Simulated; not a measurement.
Write an input for a single-point calculation of YPt3 with PBE (scalar-relativistic), a cutoff of 420 eV (density cutoff 4 times that), a Γ-centred 8×8×8 mesh and Gaussian smearing of 0.05 eV, without spin polarisation. Forces, stress and eigenvalues are wanted. The structure:
```
CELL_PARAMETERS angstrom
4.0896432637 0.0000000000 0.0000000000
0.0000000000 4.0896432637 0.0000000000
0.0000000000 0.0000000000 4.0896432637
ATOMIC_POSITIONS crystal
Y 0.0000000000 0.0000000000 0.0000000000
Pt 0.0000000000 0.5000000000 0.5000000000
Pt 0.5000000000 0.5000000000 0.0000000000
Pt 0.5000000000 0.0000000000 0.5000000000
```

```yaml
crystal:
  lattice:
    - [4.0896432637, 0.0, 0.0]
    - [0.0, 4.0896432637, 0.0]
    - [0.0, 0.0, 4.0896432637]
  atoms:
    - { symbol: "Y", position: [0.0, 0.0, 0.0] }
    - { symbol: Pt, position: [0.0, 0.5, 0.5] }
    - { symbol: Pt, position: [0.5, 0.5, 0.0] }
    - { symbol: Pt, position: [0.5, 0.0, 0.5] }
basis:
  ecutwfc: 420
  ecutrho_ratio: 4
kpoints:
  mp_grid: { grid: [8, 8, 8] }
hamiltonian:
  xc: pbe
scf:
  occupations: { method: gaussian, width: 0.05 }
output:
  forces: true
  stress: true
  eigenvalues: true
```

Launched as:
```sh
dft run input.yaml --threads 2 --pin off --max-ram 2662MiB --backend cpu --events-out ev --progress --plain --runs-dir out
```

Run as written, it has 65 valence electrons, 1357 plane waves at Γ, 48 symmetry operations and 35 irreducible k-points; it took 6 SCF iterations in all. Run time: 2.1 s on 2 threads of Intel(R) Xeon(R) Processor @ 2.70GHz, on a shared host, peak memory 0.41 GiB.

The start was a prototype's sites filled with these elements; the Crystallography Open Database holds the compound in this structure.
